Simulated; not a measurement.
**PbSe, settings compared**

Input:

```yaml
crystal:
  lattice:
    - [-3.07375742, 6.14284196, 3.06812156]
    - [3.09505881, 0.00521373, 3.07899651]
    - [3.10918194, 3.09358744, -0.00890839]
  atoms:
    - { symbol: Pb, position: [0.016295, 0.059225, 0.997563] }
    - { symbol: Pb, position: [0.476377, 0.385612, 0.029515] }
    - { symbol: Se, position: [0.257355, 0.798932, 0.537708] }
    - { symbol: Se, position: [0.753981, 0.264299, 0.492453] }
kpoints:
  mp_grid: { grid: [3, 5, 5], shift: [0.5, 0.0, 0.0] }
magnetization:
  spin_polarized: false
scf:
  occupations: { method: fermi_dirac, width: 0.0201 }
hamiltonian:
  pseudopotentials: { kind: paw }
  xc: pbe
basis:
  ecutwfc: 420
output:
  forces: true
  stress: true
  eigenvalues: true
```

Run with:

```bash
dft run input.yaml --threads 1 --pin off --max-ram 2560MiB --backend cpu --events-out ev --progress --plain --runs-dir out
```

Origin of the cell: a known structure type with other elements, at an estimated volume, so it need not be a known compound.

Output of this run (shortened):

```
SCF iter   1: F=—  HF=-34752.512119 eV  Δρ=8.42e-4  dr2=1.36e-3
SCF iter   2: F=—  HF=-34752.510936 eV  Δρ=5.62e-4  dr2=3.12e-4  defer=48
SCF iter   3: F=—  HF=-34752.511026 eV  Δρ=2.67e-4  dr2=8.47e-5  defer=15
SCF iter   4: F=—  HF=-34752.511082 eV  Δρ=6.64e-5  dr2=6.71e-6  defer=15
SCF iter   5: F=—  HF=-34752.511083 eV  Δρ=2.69e-5  dr2=1.35e-6  defer=15
SCF iter   6: F=-34752.511084 eV  HF=-34752.511084 eV  Δρ=5.29e-6  dr2=5.38e-8
SCF 1 converged in 6 iterations: F = -34752.511084 eV  dr2 = 5.38e-8
SCF converged after 6 iterations
Free energy (F): -34752.511084 eV
Harris-Foulkes:  -34752.511084 eV  (|F-HF|=2.82e-9)
Internal energy: -34752.511084 eV  (E = F + TS)
E sigma→0 (E₀):  -34752.511084 eV
Fermi energy:    8.812065 eV
--- Per-component energies (eV) ---
  E_band       = -873.925057
  E_kinetic    = 814.533613
  E_local      = -7263.501801  (includes V_loc(G=0)·N_el)
  E_nonlocal   = -491.912522
  E_hartree    = 3377.611646
  E_xc         = -651.890705
  E_vxc        = -463.408942  (∫ρ·V_xc dr)
  E_paw        = -24629.910401  (= ΣΔE_a)
  E_vpaw       = -224.854265  (= ΣTr[D̂ρ^β])
  E_aug_tail   = -0.001089  (compensation charges beyond the density's cutoff)
  E_ewald      = -5907.439824
  E_smearing   = -0.000000  (= −TS)
  Σ components = -34752.511084   (vs F -34752.511084, Δ=0.00e0)
--- Forces (eV/Å), atoms counted from 1 ---
  atom   1  Pb     0.340501    -0.533549    -0.881071
  atom   2  Pb    -0.477625     0.623169     2.817052
  atom   3  Se    -0.052556    -0.272844    -2.191309
  atom   4  Se     0.189671     0.183231     0.255298
  max |Σ_I F_I| component: 3.06e-5 eV/Å
--- Stress (GPa, compression-positive) ---
        2.982150      -0.317680      -1.084225
       -0.317680       1.528950      -0.815685
       -1.084225      -0.815685       9.000909
  P = ⅓ Tr σ = 4.5040 GPa (45.040 kbar)
```

The same input was run again with these changes:

1. `scf.occupations.method` fermi_dirac → methfessel_paxton; `scf.occupations.width` 0.0201 → 0.15; `basis.ecutwfc` 420 → "800 eV"
2. `scf.occupations.width` 0.0201 → default; `scf.occupations.method` fermi_dirac → tetrahedron; `hamiltonian.pseudopotentials` { kind: paw } → { kind: nc, accuracy: standard }
3. `magnetization` { spin_polarized: false } → { spin_polarized: true } (starts: small); typed moments: Pb1 0.2, Pb2 0.2, Se3 0.2, Se4 0.2
4. `accuracy` default → [1, 2]; `scf.max_iter` default → 100

```csv
run,end,SCF iterations,P (GPa),max force component (eV/Å),moment (μB),ΔE(σ→0) (meV/atom)
base,converged,6,4.50,2.817,–,0
1,converged,6,4.50,2.817,–,-0.67
2,converged,9,0.17,2.347,–,–
3,converged,11,4.50,2.817,0.00,0.00
4,input refused,0,–,–,–,–
```

Energies are compared only where functional, datasets, charge and starting cell are the same.

Caveats of the base run: no spin-orbit coupling, though heavy elements are present.

Run 2: forces and stress under tetrahedra may miss the slope of the energy; the cutoff lies below the datasets' advice.
Run 3: a starting moment was lost.

The base run ran for 15 s on 1 thread of Arm Neoverse V2, on a shared host, peak memory 0.4 GiB, from the program's own first density.
